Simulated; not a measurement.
# Cr chain started as a zigzag, moments started antiparallel: period, moment and channels by functional

Wanted: the relaxed geometry and the open channels of the Cr chain started as a zigzag, moments started antiparallel, by several methods.

Program: an electronic-structure code. Level of theory: DFT PBE, plane waves, PAW; relaxation of a chain's period, in the first sound run; inputs show where later runs differ. Results are calculated unless marked as measured.

## 1. Set-up

The cell holds 2 atoms: 2 Cr. Cell: a = 9.000 Å, b = 7.500 Å, c = 4.664 Å, α = 90.0°, β = 90.0°, γ = 90.0°. Vacuum lies along a and b. The structure's axis is c.

## 2. Relaxing the period, level PBE, cutoff 420 eV

Band widths follow the bond lengths, so the chain is relaxed first. The atoms and the third cell vector are free; the box across stays fixed as vacuum. Moments are seeded so that a magnetic state can form if it lies lower. A Fermi-Dirac smearing is set since the result may be a metal. The pressure printed is a third of the stress's trace over the whole box, vacuum included; only the stress along the axis is relaxed.

input.yaml

```yaml
crystal:
  lattice:
    - [9.0, 0.0, 0.0]
    - [0.0, 7.5, 0.0]
    - [0.0, 0.0, 4.6637291855]
  atoms:
    - { symbol: Cr, position: [0.431118089, 0.5, 0.0], spin: 5.0 }
    - { symbol: Cr, position: [0.568881911, 0.5, 0.5], spin: -5.0 }
magnetization:
  spin_polarized: true
kpoints:
  mp_grid: { grid: [1, 1, 18] }
scf:
  occupations: { method: fermi_dirac, width: 0.05 }
hamiltonian:
  xc: pbe
relax:
  cell: { fix: [a, b, alpha, beta, gamma] }
  max_steps: 60
```

Launch:

```sh
$ dft run input.yaml --threads 4 --pin off --max-ram 8192MiB --backend cpu --events-out ev --progress --plain --runs-dir out
```

Numbers of over 12 decimals in the logs are rounded to 6 here.

Output:

```text
Engine: dft, aarch64-unknown-linux-gnu
Pseudopotentials: kind: paw
Pseudopotential: Cr, paw, valence charge 14, recommended cutoff 420 eV (normal), Cr.paw
Functional definition: PBE
  parameter kappa = 0.804
  parameter beta = 0.066725
  exchange = pbe_x(kappa = kappa, mu = beta*pi^2/3)
  correlation = pbe_c(beta = beta)
Crystal: 2 atoms, lattice volume = 314.802 Å³
Basis set: ecut = 420 eV, 6133 PW (Γ), exchange–correlation on 128×108×64 points (8 copies of the dense FFT grid, shifted against one another)
Bands: 23, of which v1, the nominal top of the filled ones, is band 14 counted from 1 (13 counted from 0)
Symmetry: 4 space group operations
Space group: Pmm2 (ITA 25), of the structure as read, at distance tolerance 6.8e-5 Å
Magnetic group: BNS 51.293 (UNI 391), of the structure as read, at distance tolerance 6.8e-5 Å
k-points: 10 of 18
Non-local potential: Cr, projectors of the file, l = 0: 3, l = 1: 2, l = 2: 3, l = 3: 1
PAW form: soft (Blöchl's): semilocal exchange-correlation on the pseudo side does not see the compensation charge
PAW one-centre angular grid: Cr, 590 points (default); XC on 64 Gauss nodes
Initial density: superposition of atomic densities (neutral atoms: chi_scale 0, normalization atom)
Starting moments: Σ|m| = 10 μB on 2 of 2 sites
Starting magnetic order: antiferromagnet; an inversion exchanges its spin sublattices: spin-degenerate at every k-point
Initial wavefunctions: pseudopotential atomic-orbital guess
Functional: x = pbe(κ = 0.804, μ = 0.219515), c = pbe(β = 0.066725)
SCF iter   1: F=—  HF=-6749.566272 eV  |F-HF|=—  |Δ(HF+E_count)|=         —  Δρ=6.99e-3 (↑6.99e-3 ↓6.99e-3)  dr2=9.23e-1  dr2_m=6.27e-2  M=0.000 μB ∫|m|=9.333 μB  β_m=0.30  ethr=3.10e-3  ⟨swp⟩=6.0  Hψ=2305  notcnv=0  defer=4
Mixer restart at iter 1: flushing history
preconditioner: auto → Resta (q_TF=auto, 1.823 Å⁻¹)  ε∞=4.3  [insulator: Δε(μ)=0.712 eV  Ē_g=3.972 eV  σ=0.050 eV  W_gap=1.00  n_scr=38 (ndim 8)  ℏωp=7.2 eV  f_vac=0.651  D(μ)=0.01/eV (n_scr^D=0)  ε∞_Penn≈4.3  vacuum switching on, ρ_ref=1.1e-3 e/Å³]
spin=Collinear: Resta preconditioning applied to the charge; magnetization (m = ρ↑ − ρ↓) channel mixes plain (no charge-response kernel on spin).
SCF iter   2: F=—  HF=-6749.484175 eV  |F-HF|=—  |Δ(HF+E_count)|=   8.21e-2  Δρ=5.20e-3 (↑5.20e-3 ↓5.20e-3)  dr2=5.26e-1  dr2_m=3.46e-2  M=-0.000 μB ∫|m|=9.341 μB  β_m=0.65  ethr=3.10e-3  ⟨swp⟩=2.0  Hψ=697  notcnv=0  defer=28
SCF iter   3: F=—  HF=-6749.396257 eV  |F-HF|=—  |Δ(HF+E_count)|=   8.79e-2  Δρ=1.22e-3 (↑1.22e-3 ↓1.22e-3)  dr2=1.28e-2  dr2_m=2.24e-3  M=0.000 μB ∫|m|=9.400 μB  β_m=0.82  ethr=1.88e-3  ⟨swp⟩=2.3  Hψ=728  notcnv=0  defer=38
SCF iter   4: F=—  HF=-6749.416773 eV  |F-HF|=—  |Δ(HF+E_count)|=         —  Δρ=1.20e-3 (↑1.19e-3 ↓1.20e-3)  dr2=7.91e-3  dr2_m=2.16e-3  M=-0.000 μB ∫|m|=9.370 μB  β_m=0.82  ethr=4.57e-5  ⟨swp⟩=2.4  Hψ=789  notcnv=0  defer=38
Mixer restart at iter 4: flushing history
SCF iter   5: F=—  HF=-6749.419734 eV  |F-HF|=—  |Δ(HF+E_count)|=   2.96e-3  Δρ=1.02e-3 (↑1.01e-3 ↓1.02e-3)  dr2=6.43e-3  dr2_m=1.16e-3  M=0.000 μB ∫|m|=9.394 μB  β_m=0.65  ethr=2.83e-5  ⟨swp⟩=2.2  Hψ=1036  notcnv=0  defer=36
SCF iter   6: F=—  HF=-6749.417716 eV  |F-HF|=—  |Δ(HF+E_count)|=   2.02e-3  Δρ=1.56e-4 (↑1.55e-4 ↓1.56e-4)  dr2=5.12e-4  dr2_m=3.28e-5  M=0.000 μB ∫|m|=9.381 μB  β_m=0.82  ethr=2.30e-5  ⟨swp⟩=2.8  Hψ=880  notcnv=0  defer=36
SCF iter   7: F=—  HF=-6749.418319 eV  |F-HF|=—  |Δ(HF+E_count)|=   6.03e-4  Δρ=2.95e-5 (↑2.94e-5 ↓2.95e-5)  dr2=3.02e-5  dr2_m=3.43e-7  M=-0.000 μB ∫|m|=9.380 μB  β_m=0.91  ethr=1.83e-6  ⟨swp⟩=2.0  Hψ=722  notcnv=0  defer=36
SCF iter   8: F=—  HF=-6749.418369 eV  |F-HF|=—  |Δ(HF+E_count)|=   4.93e-5  Δρ=7.62e-6 (↑7.62e-6 ↓7.27e-6)  dr2=8.10e-7  dr2_m=4.72e-8  M=0.000 μB ∫|m|=9.379 μB  β_m=0.96  ethr=1.08e-7  ⟨swp⟩=2.0  Hψ=722  notcnv=0  defer=36
SCF iter   9: F=—  HF=-6749.418374 eV  |F-HF|=—  |Δ(HF+E_count)|=   5.59e-6  Δρ=1.81e-6 (↑1.81e-6 ↓1.57e-6)  dr2=2.08e-8  dr2_m=1.47e-9  M=-0.000 μB ∫|m|=9.379 μB  β_m=0.96  ethr=2.89e-9  ⟨swp⟩=3.4  Hψ=867  notcnv=0  defer=36
SCF iter  10: F=-6749.418375 eV  HF=-6749.418375 eV  |F-HF|=5.93e-8  |Δ(HF+E_count)|=   7.80e-7  Δρ=1.46e-6 (↑1.46e-6 ↓1.02e-6)  dr2=1.60e-8  dr2_m=1.35e-9  M=-0.000 μB ∫|m|=9.378 μB  ethr=7.42e-11  ⟨swp⟩=2.0  Hψ=1588  notcnv=0
SCF 1 converged in 10 iterations: F = -6749.418375 eV  dr2 = 1.60e-8
  greatest PAW one-centre occupation: 1.000 electrons in one spin orbital (limit 2), on the Cr atom at site 1 (counted from 0), in its partial waves of l = 0
relax step   1: F+E_penalty+E_count = -6749.41837499 eV  Δ(F+E_penalty+E_count) = +0.000e0 eV  max|allowed force component| = 2.420e-1 eV/Å  Δτ_max = 0.0000 Å  P = -0.528 GPa  Ω = 314.802 Å³  fix = [a, b, alpha, beta, gamma]  reactions: a -0.212, b -0.191 GPa  (10 SCF iters, dr2 threshold 1.00e-7 eV, accepted)
Crystal: 2 atoms, lattice volume = 306.207 Å³
Basis set: ecut = 420 eV, 5981 PW (Γ), exchange–correlation on 128×108×64 points (8 copies of the dense FFT grid, shifted against one another)
Initial density: handed on by an earlier stage of this run
Starting moments: Σ|m| = 10 μB on 2 of 2 sites; this step starts from the density that it was given
Initial wavefunctions: those handed on with the density
iter 1 solved again at ethr=2.99e-5 eV; its pass at ethr=3.10e-3 eV (dr2=8.36e-3 eV) is discarded
SCF iter   1: F=—  HF=-6749.484688 eV  |F-HF|=—  |Δ(HF+E_count)|=         —  Δρ=3.12e-3 (↑3.12e-3 ↓3.12e-3)  dr2=8.91e-3  dr2_m=2.58e-2  M=0.000 μB ∫|m|=9.163 μB  β_m=0.30  ethr=2.99e-5  ⟨swp⟩=1.3  Hψ=2412  notcnv=0
preconditioner: auto → Resta (q_TF=auto, 1.831 Å⁻¹)  ε∞=5.1  [insulator: Δε(μ)=0.815 eV  Ē_g=3.637 eV  σ=0.050 eV  W_gap=1.00  n_scr=38 (ndim 8)  ℏωp=7.4 eV  f_vac=0.684  D(μ)=0.00/eV (n_scr^D=0)  ε∞_Penn≈5.1  vacuum switching on, ρ_ref=9.6e-4 e/Å³]
spin=Collinear: Resta preconditioning applied to the charge; magnetization (m = ρ↑ − ρ↓) channel mixes plain (no charge-response kernel on spin).
SCF iter   2: F=—  HF=-6749.483417 eV  |F-HF|=—  |Δ(HF+E_count)|=   1.27e-3  Δρ=1.97e-3 (↑1.97e-3 ↓1.97e-3)  dr2=3.07e-3  dr2_m=1.05e-2  M=0.000 μB ∫|m|=9.174 μB  β_m=0.52  ethr=2.99e-5  ⟨swp⟩=2.4  Hψ=738  notcnv=0
SCF iter   3: F=—  HF=-6749.485088 eV  |F-HF|=—  |Δ(HF+E_count)|=   1.67e-3  Δρ=4.46e-4 (↑4.46e-4 ↓4.46e-4)  dr2=3.44e-4  dr2_m=5.05e-4  M=0.000 μB ∫|m|=9.183 μB  β_m=0.54  ethr=1.10e-5  ⟨swp⟩=2.0  Hψ=748  notcnv=0
[...]
relax step  10: F+E_penalty+E_count = -6750.41111151 eV  Δ(F+E_penalty+E_count) = +1.398e-2 eV  max|allowed force component| = 1.187e-1 eV/Å  Δτ_max = 0.0732 Å  P = +0.430 GPa  Ω = 184.521 Å³  energy of the carried Pulay correction = +4.388e-3 eV  fix = [a, b, alpha, beta, gamma]  (11 SCF iters, dr2 threshold 2.00e-7 eV, rejected (line search))
relax step  11: F+E_penalty+E_count = -6750.44750187 eV  Δ(F+E_penalty+E_count) = -2.241e-2 eV  max|allowed force component| = 4.873e-4 eV/Å  Δτ_max = 0.0424 Å  P = -0.130 GPa  Ω = 194.232 Å³  energy of the carried Pulay correction = +3.984e-3 eV  fix = [a, b, alpha, beta, gamma]  reactions: a +0.124, b -0.213 GPa  (15 SCF iters, accepted)
relax step  12: F+E_penalty+E_count = -6750.44510973 eV  Δ(F+E_penalty+E_count) = +2.392e-3 eV  max|allowed force component| = 3.232e-2 eV/Å  Δτ_max = 0.0104 Å  P = +0.124 GPa  Ω = 189.473 Å³  energy of the carried Pulay correction = +4.180e-3 eV  fix = [a, b, alpha, beta, gamma]  (8 SCF iters, dr2 threshold 2.00e-7 eV, rejected (line search))
relax step  13: F+E_penalty+E_count = -6750.44946497 eV  Δ(F+E_penalty+E_count) = -1.963e-3 eV  max|allowed force component| = 8.723e-4 eV/Å  Δτ_max = 0.0025 Å  P = -0.031 GPa  Ω = 192.328 Å³  energy of the carried Pulay correction = +4.062e-3 eV  fix = [a, b, alpha, beta, gamma]  reactions: a +0.127, b -0.212 GPa  (12 SCF iters, accepted)
Basis set: ecut = 420 eV, 3771 PW (Γ), exchange–correlation on 128×108×40 points (8 copies of the dense FFT grid, shifted against one another)
Initial wavefunctions: pseudopotential atomic-orbital guess (no wavefunctions were taken with the density)
iter 1 solved again at ethr=8.46e-7 eV; its pass at ethr=3.10e-3 eV (dr2=2.37e-4 eV) is discarded
SCF iter   1: F=—  HF=-6750.446445 eV  |F-HF|=—  |Δ(HF+E_count)|=         —  Δρ=1.63e-4 (↑1.63e-4 ↓1.63e-4)  dr2=6.94e-5  dr2_m=2.25e-5  M=-0.000 μB ∫|m|=7.904 μB  β_m=0.65  ethr=8.46e-7  ⟨swp⟩=3.4  Hψ=3137  notcnv=0
preconditioner: auto → Resta (q_TF=auto, 1.979 Å⁻¹)  ε∞=5.7  [insulator: Δε(μ)=0.244 eV  Ē_g=4.265 eV  σ=0.050 eV  W_gap=0.84  n_scr=20 (ndim 8)  ℏωp=9.3 eV  f_vac=0.643  D(μ)=0.88/eV (n_scr^D=4)  ε∞_Penn≈5.7  vacuum switching on, ρ_ref=1.3e-3 e/Å³]
spin=Collinear: Resta preconditioning applied to the charge; magnetization (m = ρ↑ − ρ↓) channel mixes plain (no charge-response kernel on spin).
SCF iter   2: F=—  HF=-6750.446423 eV  |F-HF|=—  |Δ(HF+E_count)|=   2.19e-5  Δρ=4.94e-5 (↑4.94e-5 ↓4.94e-5)  dr2=2.52e-6  dr2_m=1.92e-6  M=-0.000 μB ∫|m|=7.906 μB  β_m=0.48  ethr=2.48e-7  ⟨swp⟩=2.0  Hψ=682  notcnv=0
SCF iter   3: F=—  HF=-6750.446447 eV  |F-HF|=—  |Δ(HF+E_count)|=   2.38e-5  Δρ=2.04e-5 (↑2.04e-5 ↓2.04e-5)  dr2=3.94e-7  dr2_m=2.25e-7  M=0.000 μB ∫|m|=7.906 μB  β_m=0.57  ethr=9.01e-9  ⟨swp⟩=2.0  Hψ=740  notcnv=0
SCF iter   4: F=—  HF=-6750.446464 eV  |F-HF|=—  |Δ(HF+E_count)|=   1.67e-5  Δρ=2.10e-5 (↑2.10e-5 ↓2.10e-5)  dr2=1.57e-6  dr2_m=4.92e-7  M=0.000 μB ∫|m|=7.907 μB  β_m=0.79  ethr=1.41e-9  ⟨swp⟩=2.0  Hψ=704  notcnv=0
SCF iter   5: F=—  HF=-6750.446475 eV  |F-HF|=—  |Δ(HF+E_count)|=   1.09e-5  Δρ=4.20e-6 (↑4.20e-6 ↓4.20e-6)  dr2=2.52e-7  dr2_m=8.02e-9  M=-0.000 μB ∫|m|=7.907 μB  β_m=0.89  ethr=1.41e-9  ⟨swp⟩=2.2  Hψ=750  notcnv=0
SCF iter   6: F=—  HF=-6750.446475 eV  |F-HF|=—  |Δ(HF+E_count)|=   3.15e-7  Δρ=1.67e-6 (↑1.65e-6 ↓1.67e-6)  dr2=2.40e-8  dr2_m=9.60e-10  M=0.000 μB ∫|m|=7.908 μB  β_m=0.92  ethr=8.99e-10  ⟨swp⟩=3.0  Hψ=756  notcnv=0
SCF iter   7: F=—  HF=-6750.446475 eV  |F-HF|=—  |Δ(HF+E_count)|=   3.37e-8  Δρ=2.18e-6 (↑2.14e-6 ↓2.18e-6)  dr2=1.68e-8  dr2_m=5.02e-9  M=-0.000 μB ∫|m|=7.908 μB  β_m=0.92  ethr=8.59e-11  ⟨swp⟩=2.0  Hψ=746  notcnv=0
SCF iter   8: F=—  HF=-6750.446475 eV  |F-HF|=—  |Δ(HF+E_count)|=   7.25e-9  Δρ=4.82e-7 (↑4.82e-7 ↓4.14e-7)  dr2=1.04e-9  dr2_m=1.90e-10  M=0.000 μB ∫|m|=7.908 μB  β_m=0.96  ethr=6.01e-11  ⟨swp⟩=2.0  Hψ=582  notcnv=0
SCF iter   9: F=—  HF=-6750.446475 eV  |F-HF|=—  |Δ(HF+E_count)|=   3.79e-8  Δρ=1.44e-7 (↑1.44e-7 ↓4.61e-8)  dr2=4.36e-11  dr2_m=8.20e-12  M=-0.000 μB ∫|m|=7.908 μB  β_m=0.92  ethr=3.70e-12  ⟨swp⟩=2.6  Hψ=773  notcnv=0
SCF iter  10: F=—  HF=-6750.446475 eV  |F-HF|=—  |Δ(HF+E_count)|=  7.46e-11  Δρ=7.71e-8 (↑3.75e-8 ↓7.71e-8)  dr2=1.32e-11  dr2_m=2.55e-12  M=0.000 μB ∫|m|=7.908 μB  β_m=0.78  ethr=1.00e-12  ⟨swp⟩=2.0  Hψ=582  notcnv=0
SCF iter  11: F=-6750.446475 eV  HF=-6750.446475 eV  |F-HF|=2.46e-11  |Δ(HF+E_count)|=  6.37e-12  Δρ=6.78e-8 (↑6.78e-8 ↓5.53e-8)  dr2=1.89e-11  dr2_m=2.93e-12  M=0.000 μB ∫|m|=7.908 μB  ethr=1.00e-12  ⟨swp⟩=4.0  Hψ=1666  notcnv=0
SCF 14 converged in 11 iterations: F = -6750.446475 eV  dr2 = 1.89e-11
relax step  14: F+E_penalty+E_count = -6750.44647515 eV  Δ(F+E_penalty+E_count) = +2.990e-3 eV  max|allowed force component| = 8.431e-4 eV/Å  Δτ_max = 0.0000 Å  P = -0.031 GPa  Ω = 192.328 Å³  fix = [a, b, alpha, beta, gamma]  reactions: a +0.132, b -0.211 GPa  stress off target by 1.25e-2 GPa on what of the cell is left free  SCF on the basis re-selected at this cell (its energy is not comparable with the rows above)  (11 SCF iters)
basis re-selected at this cell: Δ(F+E_penalty+E_count) = +2.990e-3 eV, ΔP = +0.001 GPa vs the last step (what re-selecting the basis moved, of the pressure what is left beyond the Pulay correction that the steps carried, after the strain that the cell walked since its last selection, with what the two solves' SCF thresholds leave and, on support functions, any second-order correction that the steps lacked; it is no measure of the basis error at this ecutwfc). The dense FFT grid was sized anew with the basis: this SCF ran on 64×54×20 points, the steps before it on 64×54×32, so part of this shift can come from that change (see relax.cell in the input reference). [rest of the remark cut]
SCF converged after 11 iterations
Magnetization: 0.0000 μB (14.0000 up, 14.0000 down)
Absolute magnetization: 7.9076 μB (∫|ρ↑−ρ↓|, with the PAW one-centre terms)
Spin contamination: 3.4140 ħ² per cell (⟨S²⟩ above its minimum at these occupations)
Per-site moments (μB) at R_I (Å): [(3.070092, 0.947193), (-3.070092, 0.947193)]
Free energy (F): -6750.446475 eV
Harris-Foulkes:  -6750.446475 eV  (|F-HF|=2.46e-11)
Internal energy: -6750.437723 eV  (E = F + TS)
E sigma→0 (E₀):  -6750.442099 eV
Entropy (-TS):   -0.008752 eV (-4.376 meV/atom)
Fermi energy:    -0.527365 eV
--- Per-component energies (eV) ---
  E_band       = -822.244374
  E_kinetic    = 684.538908
  E_local      = -8628.804023  (includes V_loc(G=0)·N_el)
  E_nonlocal   = 174.276516
  E_hartree    = 3897.311389
  E_xc         = -272.567873
  E_vxc        = -346.950949  (∫ρ·V_xc dr)
  E_paw        = -2403.341100  (= ΣΔE_a)
  E_vpaw       = -499.927858  (= ΣTr[D̂ρ^β])
  E_aug_tail   = 0.000715  (compensation charges beyond the density's cutoff)
  E_ewald      = -201.852255
  E_smearing   = -0.008752  (= −TS)
  E_closure    = 0.000000  (closes the sum)
  Σ components = -6750.446475   (vs F -6750.446475, Δ=0.00e0)
--- Forces (eV/Å), atoms counted from 1 ---
  atom   1  Cr    -0.00084352     0.00000000     0.00000000
  atom   2  Cr     0.00084269     0.00000000    -0.00000000
  max |Σ_I F_I| component: 8.35e-7 eV/Å
--- Stress (GPa, compression-positive) ---
        0.131845      -0.000000      -0.000000
       -0.000000      -0.211121      -0.000000
       -0.000000      -0.000000      -0.012503
  P = ⅓ Tr σ = -0.0306 GPa (-0.306 kbar)
--- Relaxed structure (13 steps of the walk, 11 accepted, 1 SCFs on fresh bases) ---
  F+E_penalty+E_count = -6750.44647515 eV   max|allowed force component| = 8.431e-4 eV/Å   (the final SCF, on the basis selected at the relaxed cell)
  cell:  # Å, volume = 192.3283 Å³
    - [9.0, 0, 0]
    - [0, 7.5, 0]
    - [0, 0, 2.849308]
  atoms:
    - { symbol: Cr, position: [0.399953, 0.500000, 0.0] }
    - { symbol: Cr, position: [0.600047, 0.500000, 0.500000] }
```

The job ended after 44 s (4 threads of Arm Neoverse V2, shared host; peak memory 0.61 GiB).

The steps of the relaxation:

```csv
step,energy less that of the first step (eV),largest force component (eV/Å),pressure (GPa),volume (Å³)
1,0.0000,0.2420,-0.53,314.80
2,-0.0669,0.1368,-0.47,306.21
3,-0.1624,0.0427,-0.38,290.86
4,-0.2608,0.0471,-0.42,275.47
5,-0.3756,0.0040,-0.52,260.07
6,-0.5104,0.0003,-0.61,244.69
7,-0.6915,0.1052,-0.74,229.31
8,-0.8844,0.1308,-0.73,213.93
9,-1.0067,0.1937,-0.18,198.57
10,-0.9927,0.1187,0.43,184.52
11,-1.0291,0.0005,-0.13,194.23
12,-1.0267,0.0323,0.12,189.47
13,-1.0311,0.0009,-0.03,192.33
14*,-1.0281,0.0008,-0.03,192.33
```

Relaxation steps marked * repeat the geometry before them on a plane-wave basis chosen anew for their cell, so energy and pressure can jump there. Relaxation steps 10, 12 were tried and not accepted.

Forces are held to the 4 operations that the run works with; a distortion that breaks them can't arise in this run.

```csv
cell as run,before,after,change
c (Å),4.664,2.849,-38.9 %
```

The atoms that moved most (Å, along periodic axes as changes of fractional coordinates times the final cell, across vacuum about the mean position):

```csv
atom,dx,dy,dz,length
Cr1,-0.280,0.000,0.000,0.280
Cr2,0.280,0.000,0.000,0.280
```

Final coordinates:

```xyz
2
Lattice="9.0000 0.0000 0.0000 0.0000 7.5000 0.0000 0.0000 0.0000 2.8493" Properties=species:S:1:pos:R:3
Cr    3.5996    3.7500    0.0000
Cr    5.4004    3.7500    1.4247
```

Numbers from this step:

```yaml
energy_at_zero_smearing: -6750.4421 eV
absolute_moment: 7.908 μB
cell_length_along_the_wire: 2.849 Å
```

Site moment by atom:

```csv
atom,site moment (μB)
Cr1,3.07
Cr2,-3.07
```

The cell's length comes to 2.849 Å with an absolute moment of 7.91 μB a cell. That is -39 % against the start, more than a small adjustment.

(Part 1 of 4 ends here.)

[Logs are printed without paths, hosts, clocks, repeated set-up lines and the standing remarks that a program may print on its own settings, such as how far it seeks lower states.]

[Hosts, paths, dates, database ids (printed as entryN), source tags and the programs' standing remarks are cut or masked in the printed files.]
